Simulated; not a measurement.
All numbers below come from an electronic-structure code, DFT PBE, scalar-relativistic, plane waves, PAW. All cells share a 420 eV cutoff and Γ-centred k meshes spaced about 0.3 Å⁻¹ or finer (0.25 for metals, 2π included). No spin polarisation.

These relaxed cells of Mg2ZnTeS2 both derive from the zinc-blende structure, more or less distorted, and differ in how Mg and Zn are arranged and how Te and S are arranged on its sites.

Cell 1.

```xyz
6
Lattice="4.1327 0.0000 0.0000 -2.0664 3.5791 0.0000 0.0000 0.0000 10.2772" Properties=species:S:1:pos:R:3 pbc="T T T"
Mg    0.0000    2.3860    3.6791
Mg    2.0664    1.1930    6.9013
Zn    0.0000    0.0000   10.0435
Te    0.0000    0.0000    2.4168
S     2.0664    1.1930    9.3642
S     0.0000    2.3860    6.1345
```

Cell 2.

```xyz
6
Lattice="-2.0875 6.1599 2.9439 2.0875 -6.1599 2.9439 2.0875 6.1599 -2.9439" Properties=species:S:1:pos:R:3 pbc="T T T"
Mg    0.0000    3.9302    0.1447
Mg    0.0000    8.3896    0.1447
Zn    0.0000    0.0000    5.6561
Te    2.0875    0.0000    1.3849
S     0.0000    2.0414    4.4307
S     2.0875    4.1186    1.4867
```

Problem. Which ordering is lower in energy, and by how much?

Solution. Cell 2 (Imm2) is lower; cell 1 (P3m1) lies 84 meV/atom higher. Cell 2, 25.2 Å³/atom, gap 1.85 eV on its mesh: Mg is surrounded by 3 S at 2.48–2.49 Å and 1 Te at 2.81 Å; Zn is surrounded by 2 S at 2.38 Å and 2 Te at 2.64 Å; around Te lie 2 Zn at 2.64 Å and 2 Mg at 2.81 Å; around S lie 1 Zn at 2.38 Å and 3 Mg at 2.48–2.49 Å. Cell 1, 25.3 Å³/atom, gap 0.45 eV on its mesh: around Mg on its first site lie 1 S at 2.46 Å and 3 Te at 2.70 Å; around Zn lie 3 S at 2.48 Å and 1 Te at 2.65 Å; Te is surrounded by 1 Zn at 2.65 Å and 3 Mg at 2.70 Å; around S on its first site lie 1 Mg at 2.46 Å and 3 Zn at 2.48 Å; 2 more sites not described.

These runs have no spin–orbit coupling, which can matter for Te. Kohn–Sham gaps at this level usually fall short of measured ones. The missing spin–orbit coupling can work the other way here. With atoms moved at random, cell 1 and cell 2 came back. Other orderings may lie lower.

Time and hardware: 3 of the runs behind this (PBE cell relaxation; inputs of 6 to 12 atoms) took 96 s to 4.2 min of wall time each, on one thread of Intel Xeon 6975P-C (Granite Rapids). Launch command: `dft run input.yaml --threads 1 --pin off --max-ram 2560MiB --backend cpu --events-out ev --progress --plain --runs-dir out`. The hosts were shared, so the times are rough. The program was a development build.
